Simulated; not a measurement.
input.yaml

```yaml
crystal:
  lattice:
    - [-2.6609524053, 2.6609524053, 1.4528800133]
    - [2.6609524053, -2.6609524053, 1.4528800133]
    - [2.6609524053, 2.6609524053, -1.4528800133]
  atoms:
    - { symbol: Ga, position: [0.0, 0.0, 0.0] }
    - { symbol: Ga, position: [0.75, 0.25, 0.5] }
hamiltonian:
  xc: pbesol
  pseudopotentials:
    kind: paw
    paw:
      Ga: "pseudopotentials/Ga.paw"
basis:
  ecutwfc: 420
  fft_grid_basis: typed
kpoints:
  mp_grid: { grid: [12, 12, 8], shift: [0, 0, 0] }
magnetization:
  spin_polarized: false
scf:
  occupations: { method: fermi_dirac, width: 0.1 }
relax:
  max_steps: 60
  f_tol: 0.01
  cell: {}
```

Output

```
Warning: the record states the generating functional pbe (its physics header spells it `PBE`), which answers neither for hamiltonian.xc's functional nor for the pbesol family's — results may be inconsistent (PPs are generated against a specific XC)
Warning: crystal.symmetry: narrowed to the stabiliser of the k-point mesh — unitary ops 16 → 4; excluded 12 operations that carry a point of the 12×12×8 mesh (shift [0, 0, 0]) off the mesh (the run samples exactly the mesh kpoints.mp_grid names, as under crystal.symmetry.detect: false, and its converged state has the mesh's symmetry, not the crystal's; ε∞, the Born charges and the force constants of a linear response (`dielectric:` by the response, `phonons.method: dfpt`) are averaged over those of the crystal's operations that the state keeps within a tolerance, where `mesh_tensors`, `unaveraged_element` or `gamma_mean_max_change_ev_ang2` stands beside them; a row that `dielectric.field_direction` solves alone is averaged likewise, with nothing beside; a Γ-centred mesh of equal divisions is mapped onto itself by every operation and keeps the whole group, as does a half-shifted one under kpoints.further_shifts: images)
Engine: dft, aarch64-unknown-linux-gnu
Pseudopotentials: kind: paw
Pseudopotential: Ga, paw, valence charge 13, recommended cutoff 420 eV (normal) 
Functional definition: PBEsol
  exchange = pbesol_x
  correlation = pbesol_c
Crystal: 2 atoms, lattice volume = 41.149 Å³
Basis set: ecut = 420 eV, 789 PW (Γ), exchange–correlation on 54×54×54 points (8 copies of the dense FFT grid, shifted against one another)
Bands: 17, of which v1, the nominal top of the filled ones, is band 13 counted from 1 (12 counted from 0)
Symmetry: 4 space group operations
k-points: 320 of 1152
Non-local potential: Ga, projectors of the file, l = 0: 2, l = 1: 2, l = 2: 3, l = 3: 1
PAW form: soft (Blöchl's): semilocal exchange-correlation on the pseudo side does not see the compensation charge
PAW frozen core: Ga, regenerated for the run's functional, and the local potential with it (the file was generated under x = pbe(κ = 0.804, μ = 0.2195149727645171), c = pbe(β = 0.06672455060314922))
PAW one-centre angular grid: Ga, 590 points (default); XC on 64 Gauss nodes
Initial density: superposition of atomic densities (neutral atoms: chi_scale 0, normalization atom), corrected by the library's trained network
Initial wavefunctions: pseudopotential atomic-orbital guess
Functional: x = pbesol(κ = 0.804, μ = 0.12345679012345678), c = pbesol(β = 0.046)
SCF iter   1: F=—  HF=-7486.218428 eV  |F-HF|=—  |Δ(HF+E_count)|=         —  Δρ=2.00e-3  dr2=9.51e-4  ethr=1.77e-3  ⟨swp⟩=5.1  Hψ=24818  notcnv=0
SCF iter   2: F=—  HF=-7486.217325 eV  |F-HF|=—  |Δ(HF+E_count)|=   1.10e-3  Δρ=8.70e-4  dr2=2.36e-4  ethr=3.66e-6  ⟨swp⟩=2.0  Hψ=11433  notcnv=0
SCF iter   3: F=—  HF=-7486.217316 eV  |F-HF|=—  |Δ(HF+E_count)|=   8.91e-6  Δρ=5.20e-4  dr2=9.46e-5  ethr=9.09e-7  ⟨swp⟩=1.0  Hψ=5440  notcnv=0
SCF iter   4: F=—  HF=-7486.217296 eV  |F-HF|=—  |Δ(HF+E_count)|=   1.98e-5  Δρ=1.01e-4  dr2=2.31e-6  ethr=3.64e-7  ⟨swp⟩=2.1  Hψ=6738  notcnv=0
SCF iter   5: F=—  HF=-7486.217298 eV  |F-HF|=—  |Δ(HF+E_count)|=   1.07e-6  Δρ=4.09e-5  dr2=3.21e-7  ethr=8.90e-9  ⟨swp⟩=2.0  Hψ=8793  notcnv=0
SCF iter   6: F=-7486.217298 eV  HF=-7486.217298 eV  |F-HF|=3.06e-9  |Δ(HF+E_count)|=   5.46e-8  Δρ=5.01e-6  dr2=6.77e-9  ethr=3.85e-10  ⟨swp⟩=4.2  Hψ=19554  notcnv=0
SCF 1 converged in 6 iterations: F = -7486.217298 eV  dr2 = 6.77e-9
relax step   1: F+E_penalty+E_count = -7486.21729758 eV  Δ(F+E_penalty+E_count) = +0.000e0 eV  max|allowed force component| = 3.569e-4 eV/Å  Δτ_max = 0.0000 Å  P = -4.847 GPa  Ω = 41.149 Å³  (6 SCF iters, dr2 threshold 1.00e-7 eV, accepted)
Crystal: 2 atoms, lattice volume = 37.123 Å³
...
SCF 15 converged in 4 iterations: F = -7486.353790 eV  dr2 = 2.47e-9
relax step  15: F+E_penalty+E_count = -7486.35379006 eV  Δ(F+E_penalty+E_count) = -1.597e-5 eV  max|allowed force component| = 6.790e-5 eV/Å  Δτ_max = 0.0002 Å  P = +0.015 GPa  Ω = 36.447 Å³  energy of the carried Pulay correction = -3.407e-6 eV  (4 SCF iters, dr2 threshold 2.38e-8 eV, accepted)
iter 1 solved again at ethr=2.13e-7 eV; its pass at ethr=3.10e-3 eV (dr2=5.55e-5 eV) is discarded
SCF iter   1: F=—  HF=-7486.353793 eV  |F-HF|=—  |Δ(HF+E_count)|=         —  Δρ=1.53e-4  dr2=1.78e-7  ethr=2.13e-7  ⟨swp⟩=2.5  Hψ=36744  notcnv=0
SCF iter   2: F=—  HF=-7486.353793 eV  |F-HF|=—  |Δ(HF+E_count)|=   9.78e-8  Δρ=7.78e-5  dr2=4.71e-8  ethr=6.86e-10  ⟨swp⟩=2.3  Hψ=8701  notcnv=0
SCF iter   3: F=—  HF=-7486.353794 eV  |F-HF|=—  |Δ(HF+E_count)|=   5.64e-7  Δρ=6.57e-7  dr2=1.51e-10  ethr=1.81e-10  ⟨swp⟩=1.0  Hψ=5440  notcnv=0
SCF iter   4: F=—  HF=-7486.353794 eV  |F-HF|=—  |Δ(HF+E_count)|=  4.27e-11  Δρ=4.85e-7  dr2=5.02e-11  ethr=1.00e-12  ⟨swp⟩=5.9  Hψ=26429  notcnv=0
SCF iter   5: F=—  HF=-7486.353794 eV  |F-HF|=—  |Δ(HF+E_count)|=  9.09e-13  Δρ=2.14e-7  dr2=1.80e-11  ethr=1.00e-12  ⟨swp⟩=5.7  Hψ=25042  notcnv=0
SCF iter   6: F=-7486.353794 eV  HF=-7486.353794 eV  |F-HF|=2.73e-12  |Δ(HF+E_count)|=    0.00e0  Δρ=7.93e-8  dr2=2.61e-12  ethr=1.00e-12  ⟨swp⟩=5.0  Hψ=23255  notcnv=0
SCF 16 converged in 6 iterations: F = -7486.353794 eV  dr2 = 2.61e-12
relax step  16: F+E_penalty+E_count = -7486.35379374 eV  Δ(F+E_penalty+E_count) = -3.684e-6 eV  max|allowed force component| = 7.332e-5 eV/Å  Δτ_max = 0.0000 Å  P = +0.015 GPa  Ω = 36.447 Å³  stress off target by 2.95e-2 GPa  SCF on the basis re-selected at this cell (its energy is not comparable with the rows above)  (6 SCF iters)
basis re-selected at this cell: Δ(F+E_penalty+E_count) = -3.684e-6 eV, ΔP = -0.000 GPa vs the last step (what re-selecting the basis moved, of the pressure what is left beyond the Pulay correction that the steps carried, after the strain that the cell walked since its last selection, with what the two solves' SCF thresholds leave and, on support functions, any second-order correction that the steps lacked; it is no measure of the basis error at this ecutwfc). This SCF's stress stands 2.95e-2 GPa from its target on what of the cell is left free (relax.cell.stress_tol is 5.00e-2 GPa) and its largest allowed force component is 7.33e-5 eV/Å (relax.f_tol is 1.00e-2 eV/Å): within both
SCF converged after 6 iterations
Free energy (F): -7486.353794 eV
Harris-Foulkes:  -7486.353794 eV  (|F-HF|=2.73e-12)
Internal energy: -7486.331863 eV  (E = F + TS)
E sigma→0 (E₀):  -7486.342828 eV
Entropy (-TS):   -0.021931 eV (-10.966 meV/atom)
Fermi energy:    9.937945 eV
--- Per-component energies (eV) ---
  E_band       = -65.520166
  E_kinetic    = 230.807442
  E_local      = -3563.620877  (includes V_loc(G=0)·N_el)
  E_nonlocal   = 846.659013
  E_hartree    = 1674.624328
  E_xc         = -138.314320
  E_vxc        = -117.490029  (∫ρ·V_xc dr)
  E_paw        = -3892.307074  (= ΣΔE_a)
  E_vpaw       = -811.124119  (= ΣTr[D̂ρ^β])
  E_aug_tail   = -0.000213  (compensation charges beyond the density's cutoff)
  E_ewald      = -2645.906117
  E_core_change = 1.725956  (= ΣΔE_core)
  E_smearing   = -0.021931  (= −TS)
  E_closure    = 0.000000  (closes the sum)
  Σ components = -7486.353794   (vs F -7486.353794, Δ=0.00e0)
--- Forces (eV/Å), atoms counted from 1 ---
  atom   1  Ga    -0.00007332     0.00007332     0.00000000
  atom   2  Ga     0.00007332    -0.00007332    -0.00000000
  max |Σ_I F_I| component: 0.00e0 eV/Å
--- Stress (GPa, compression-positive) ---
        0.008262      -0.002887       0.001310
       -0.002887       0.008262       0.001310
        0.001310       0.001310       0.029332
  P = ⅓ Tr σ = 0.0153 GPa (0.153 kbar)
--- Relaxed structure (14 steps of the walk, 13 accepted, 2 SCFs on fresh bases) ---
  F+E_penalty+E_count = -7486.35379374 eV   max|allowed force component| = 7.332e-5 eV/Å   (the final SCF, on the basis selected at the relaxed cell)
  cell:  # Å, volume = 36.4475 Å³
    - [-2.47954821646929, 2.297407052483633, 1.3658980671525214]
    - [2.297407052483633, -2.47954821646929, 1.3658980671525214]
    - [2.9062950302885, 2.9062950302885, -1.6994899425827033]
  atoms:
    - { symbol: Ga, position: [-0.01034483286741632, 0.01034483286741632, 0.0] }
    - { symbol: Ga, position: [0.7603448328674164, 0.23965516713258367, 0.49999999999999994] }
```

Run time: the PBEsol relaxation behind this (2 atoms in its input) took 1.7 min of wall time on 2 threads of Arm Neoverse V1. The host was shared, and the program was a development build.
